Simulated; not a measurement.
Method: DFT PBE, scalar-relativistic, plane waves, PAW. Settings: cutoff 420 eV, Γ-centred meshes spaced at most about 0.3 Å⁻¹, and about 0.25 Å⁻¹ or finer for metals (2π included), Gaussian smearing. No spin polarisation.

Temperature and zero-point effects are left out.

Question: Order these relaxed structures of MgCd3Te4 by energy, lowest first, with the energy over the lowest of them.
A.

```xyz
8
Lattice="4.3221 0.0000 0.0000 -2.1611 3.7431 0.0000 0.0000 0.0000 14.1096" Properties=species:S:1:pos:R:3 pbc="T T T"
Mg    0.0000    0.0000    7.0548
Cd    0.0000    0.0000    3.5766
Cd    0.0000    0.0000   10.5330
Cd    0.0000    0.0000    0.0000
Te    0.0000    2.4954    1.7901
Te    0.0000    2.4954    8.7379
Te    2.1611    1.2477    5.3717
Te    2.1611    1.2477   12.3195
```

B.

```xyz
8
Lattice="6.5911 0.0000 0.0000 0.0000 6.5911 0.0000 0.0000 0.0000 6.5911" Properties=species:S:1:pos:R:3 pbc="T T T"
Mg    0.0000    0.0000    0.0000
Cd    0.0000    3.2956    3.2956
Cd    3.2956    0.0000    3.2956
Cd    3.2956    3.2956    0.0000
Te    4.9612    4.9612    1.6299
Te    4.9612    1.6299    4.9612
Te    1.6299    4.9612    4.9612
Te    1.6299    1.6299    1.6299
```

Answer: B (0 meV/atom), A (169 meV/atom). Forms: B P-43m; A P-3m1. Counting Te atoms around Cd and Mg (those within 1.25 times the shortest such distance or 1.15 times the sum of covalent radii, 1.27 where that leaves under three): B has Mg 4, Cd 4; A has Mg 6, Cd 6. Both come from invented guesses. Shaken at random and relaxed again, B came back.

Spin–orbit coupling, which can matter for Te, is left out. Cells without such a test can be saddle points. Some structure types and database cells were kept out of the candidates from the start, so a known form may be missing.
